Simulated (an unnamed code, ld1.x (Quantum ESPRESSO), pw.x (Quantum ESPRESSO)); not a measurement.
# From atom to crystal: ultrasoft potential for hydrogen

ld1.x (Quantum ESPRESSO) 7.5 input, shortened:

```
&input
   title='H', zed=1., rel=1, dft='PBESOL', iswitch=3,
   config='1s1 2p-2'
 /
 &inputp
   pseudotype=3, tm=.true., lloc=-1, rcloc=1.55,
   nlcc=.false.,
   which_augfun='PSQ', rmatch_augfun=0.95
 /
4
1S  1  0   1.00   0.00  1.20  1.50  0.0
1S  1  0   0.00   0.50  1.20  1.50  0.0
2P  2  1  -2.00  -0.15  1.35  1.60  0.0
2P  2  1  -2.00   1.50  1.35  1.60  0.0
 &test
   configts(1)='1s1'
 /
```

Atomic tests: cutoffs needed: 10 Ry and 18 Ry (the cutoffs (Ry, on a coarse ladder) from which the occupation-weighted sum of valence levels, in a spherical-Bessel basis at the reference potential, stays within 10 and 1 mRy of its value at 400 Ry); ghost test: no extra level below or beside the all-electron valence levels (s, p, d, f tested) (spherical-Bessel basis up to 400 Ry, 20 bohr box); lowest eigenvalue of the overlap operator: 0.96 (s channel).

Crystal test: bcc H in pw.x 7.5, no spin, 18³ k-points, Fermi–Dirac smearing 0.01 Ry, cutoffs 40/660 Ry. The reference is all-electron LAPW (unnamed code) with the same functional, mesh and smearing; V0 and B0 come from Birch–Murnaghan fits to the pressures at five volumes. Errors are pseudo minus all-electron; Δ is the rms difference of the E(V) curves that follow from these fits, minima aligned, over ±6 % about the mean V0. Mesh and smearing are coarse, so the numbers serve the comparison and aren't converged zero-temperature values; the lattice is a test structure that the element need not adopt.

```tsv
V (Å³/atom)	P all-electron (GPa)	P pseudo (GPa)
2.828	3.50	4.16
2.903	0.38	0.98
2.977	-2.42	-1.87
3.051	-4.93	-4.43
3.126	-7.19	-6.73
```

All-electron: a0 = 1.799 Å (V0 = 2.91 Å³/atom), B0 = 114.0 GPa.

Pseudopotential: mean pressure error (GPa): +0.55; a0 (Å): 1.802; a0 error (%): +0.17; B0 error (%): +0.2; Δ (meV/atom): 0.4. The largest radius (1.60 bohr) exceeds half the bond length (1.48 bohr), so the spheres overlap, which is one possible source of error among others.

Problem. At the middle volume, how do free energy and pressure move when the wave cutoff is lowered (ecutrho held at 660 Ry)?

Solution.

| cutoff (Ry) | shift of F (meV/atom) | shift of P (GPa) |
| --- | --- | --- |
| 18 | +9.1 | -2.13 |
| 24 | +1.1 | -0.29 |
| 32 | +0.2 | +0.02 |

The run at the middle volume (195 k-points, 3 iterations) took about 1 s on one core of a shared host (Neoverse-V1, 32 threads, 247 GiB, load 17).
